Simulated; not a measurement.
# Two states of MnSnF$_{6}$

```
Sn Mn F
1.0
     2.63713    4.73761   -0.10603
    -2.77638    4.81800    0.03815
    -0.07917   -3.21933    4.71963
Sn Mn F
1 1 6
Direct
  0.96811 0.01197 0.99671
  0.54033 0.50828 0.51808
  0.45648 0.77728 0.25978
  0.04430 0.38842 0.24882
  0.77782 0.03611 0.23303
  0.60494 0.19231 0.76555
  0.01157 0.54893 0.72950
  0.16834 0.98924 0.70957
```

Single point with r2SCAN, with U_eff = 5.91 eV on Mn d (all-electron-ortho-atomic projectors). Cutoff 500 eV, PAW datasets, 4×4×4 (shifted by 0, 0.5, 0 steps) k mesh, fermi-dirac filling (width 0.0151 eV). The cell carries a charge of -1 e on a uniform background.

State A: no moments (no spin polarisation). State B: Mn2 up (collinear spin).

Problem. Compare the two self-consistent states.

Solution. State B is lower by 585.0 meV an atom at zero smearing.

| state | free energy (meV/atom) | largest moment in a small sphere (μB) | net moment (μB/cell) | gap on mesh (eV) | pressure (GPa) | largest force (eV/Å) |
| --- | --- | --- | --- | --- | --- | --- |
| A | 585.1 | 0.00 | 0.00 | 0.61 | n/a | 7.12 |
| B | 0.0 | 4.49 | 5.56 | metal | n/a | 7.16 |

Origin: a strained cell with displaced atoms, so it need not be a known compound. Caveats: another magnetic order, which this cell may not hold, can open a gap; the k mesh is coarse if the cell is a metal; atoms or cell far from equilibrium; charged cell with a uniform background; an odd or shifted mesh can miss the band edges, so this level's true gap may be smaller; no spin-orbit coupling, which can shift this gap by tenths of an eV.

Run times: of two timed runs behind this (inputs of 8 atoms), the shorter needed 2.4 min of wall time and the longer 3.6 min, on one thread of Arm Neoverse V1. Launch command: `dft run input.yaml --threads 1 --pin off --max-ram 2560MiB --backend cpu --events-out ev --progress --plain --runs-dir out`. The hosts were shared, so the times are rough. The program was a development build.
